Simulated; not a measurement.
Method: DFT PBE, scalar-relativistic, plane waves, PAW. Each cell gets a short relaxation within its symmetry: 420 eV, a coarse mesh through Γ, smearing of 0.15 eV, at most 16 steps to 0.08 eV/Å and 0.8 GPa. No spin polarisation. Energies are free energies per atom, good to about 0.1 eV/atom between metallic cells, end volumes are rough, and groups of ends are read at 0.1 Å.

Two unrelaxed guesses for Mg3CdSe2O2:

A.

```
CELL_PARAMETERS angstrom
3.75000 0.00000 0.00000
0.00000 3.75000 0.00000
0.00000 0.00000 10.10000
ATOMIC_POSITIONS crystal
Mg 0.00000 0.00000 0.00000
Mg 0.50000 0.50000 0.83000
Mg 0.50000 0.50000 0.17000
Cd 0.00000 0.00000 0.50000
Se 0.50000 0.00000 0.67000
Se 0.00000 0.50000 0.33000
O 0.50000 0.00000 0.08500
O 0.00000 0.50000 0.91500
```

B.

```
CELL_PARAMETERS angstrom
3.35917 0.00000 0.00000
-1.67959 2.90913 0.00000
0.00000 0.00000 14.93234
ATOMIC_POSITIONS crystal
Mg 0.66667 0.33333 0.58789
Mg 0.66667 0.33333 0.91051
Mg 0.00000 0.00000 0.08966
Cd 0.00000 0.00000 0.41481
Se 0.00000 0.00000 0.74975
Se 0.66667 0.33333 0.25156
O 0.33333 0.66667 0.49566
O 0.33333 0.66667 0.00015
```

Question: Does the order of the two change on relaxation?

Answer: As given, A is lower by 0.56 eV/atom. Relaxed, A is lower by 0.26 eV/atom, so the order holds. A goes from P-4m2 at 17.8 Å³/atom to P-4m2 at 18.6 Å³/atom and gains 0.05 eV/atom. B goes from P3m1 at 18.2 Å³/atom to P3m1 at 15.9 Å³/atom and gains 0.35 eV/atom. The closest pair in A goes from Mg–O at 2.06 Å to Mg–O at 2.05 Å. The closest pair in B goes from Cd–O at 2.28 Å to Mg–O at 2.27 Å. At the end: counting O or Se atoms around Cd and Mg (for each partner element, those within 1.25 times its shortest distance or 1.15 times the sum of covalent radii, where it is the nearest in units of that sum or under 1.3; a plus sign parts groups by distance over the sum of covalent radii; a slash parts the counts of unlike sites), A has Mg 4, Cd 4 and B has Mg 3+3/6, Cd 3+3.

Of two of the runs behind this (PBE cell relaxation; inputs of 8 atoms), the shorter needed 29 s of wall time and the longer 51 s, on one thread of Arm Neoverse V1. Launch command: `dft run input.yaml --threads 1 --pin off --max-ram 2560MiB --backend cpu --events-out ev --progress --plain --runs-dir out`. The hosts were shared with other jobs. The program was a development build.
